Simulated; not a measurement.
**UAs2-type LaTe₂**

Computed with an electronic-structure code (plane waves, PAW, 420 eV cutoff): PBE, scalar-relativistic, no spin polarisation, 6×6×4 k-mesh, Gaussian smearing of 0.05 eV; PAW files: the program's generated set soft_2.

```
La Te
1.0
     4.57588    0.00000    0.00000
     0.00000    4.57588    0.00000
     0.00000    0.00000    9.25446
La Te
2 4
Direct
  0.50000 0.00000 0.27351
  0.00000 0.50000 0.72649
  0.50000 0.00000 0.63412
  0.00000 0.50000 0.36588
  0.00000 0.00000 0.00000
  0.50000 0.50000 0.00000
```

The start was a prototype's sites filled with these elements; the Crystallography Open Database holds the compound in this structure.

The run above is the reference. The same cell was run again with other input settings; several of them aren't fit for production, so the rows show the settings' effect and aren't properties of the material.

| keys changed | outcome | ΔE (meV/atom) | P (GPa) | gap on the mesh (eV) | cell moment (μB) | largest force component (eV/Å) | SCF iterations | rough core-seconds | new warnings |
| --- | --- | --- | --- | --- | --- | --- | --- | --- | --- |
| none (reference) | converged | 0.0 | 0.0 | metal | – | 0.004 | – | – | – |
| scf.lower_state_search: "off"; kpoints.mp_grid.shift: [0.5, 0.5, 0.5]; hamiltonian.xc: "pbe" → "r2scan" | converged | – | 0.2 | metal | – | 0.036 | 8 | 10 | cutoff below recommended |
| scf.occupations.method: "gaussian" → "fermi_dirac"; scf.occupations.width: 0.05 → 0.2; scf.n_extra_bands: 16; kpoints.mp_grid.grid: [6, 6, 4] → [3, 3, 2] | converged | 17.9 | 0.0 | metal | – | 0.003 | 8 | 2.7 | – |
| basis.ecutrho_ratio: 4 → 6; kpoints.mp_grid.grid: [6, 6, 4] → [8, 8, 5] | converged | -3.0 | -0.1 | metal | – | 0.023 | 9 | 15 | – |
| basis.ecutwfc: 420 → "200 eV"; kpoints.mp_grid.grid: [6, 6, 4] → [2, 2, 1]; scf.convergence.dr2_threshold: 1e-06 | converged | 5287.2 | 0.4 | metal | – | 0.464 | 7 | 0.8 | cutoff below recommended; force scf threshold loose; stress scf threshold loose |
| basis.ecutwfc: 420 → "350 eV"; crystal.symmetry: {"detect": false} | converged | 2.5 | 0.0 | metal | – | 0.004 | 7 | 23 | cutoff below recommended |
| scf.algorithm: "density_mixing"; kpoints.mp_grid.shift: [0.5, 0.5, 0.5]; kpoints.mp_grid.grid: [6, 6, 4] → [5, 5, 3] | converged | -0.2 | -0.1 | metal | – | 0.013 | 7 | 5 | – |
| scf.occupations.width: 0.05 → null; scf.occupations.method: "gaussian" → "tetrahedron" | converged | 1.9 | -0.1 | metal | – | 0.043 | 9 | 11 | band table not solved further; tetrahedron derivatives may miss energy slope |

ΔE is the energy with the smearing extrapolated to zero. It is left out where the change alters the Hamiltonian or the spin treatment. The varied runs start from atomic densities (corrected by the program's trained start where that serves), with the default search for lower states unless a row changes it.

(1) What happens with these changes: scf.initial_density.chi_scale: 0.3; basis.ecutwfc: 420 → "51.4 Ry"?

(2) What happens with these changes: scf.mixing.algorithm: "broyden"; scf.mixing.beta: 0.3; scf.mixing.ndim: 2; hamiltonian.dispersion: "d3bj"?

Answers:

(1) outcome converged, ΔE (meV/atom) -0.8, P (GPa) 0.0, gap on the mesh (eV) metal, largest force component (eV/Å) 0.004, SCF iterations 14, rough core-seconds 30.

(2) outcome converged, P (GPa) -2.4, gap on the mesh (eV) metal, largest force component (eV/Å) 0.019, SCF iterations 9, rough core-seconds 10.

The pair part of a dispersion correction pulls inward (a three-body part mostly pushes out), and in metals and ionic crystals with large ions it often overbinds.

Of the reference: For elements this heavy, spin–orbit coupling would shift levels and gaps; it isn't included here.

Hardware used for the timed runs behind this: 4 threads of Intel Xeon 6975P-C (Granite Rapids). The hosts were shared, and the program was a development build.
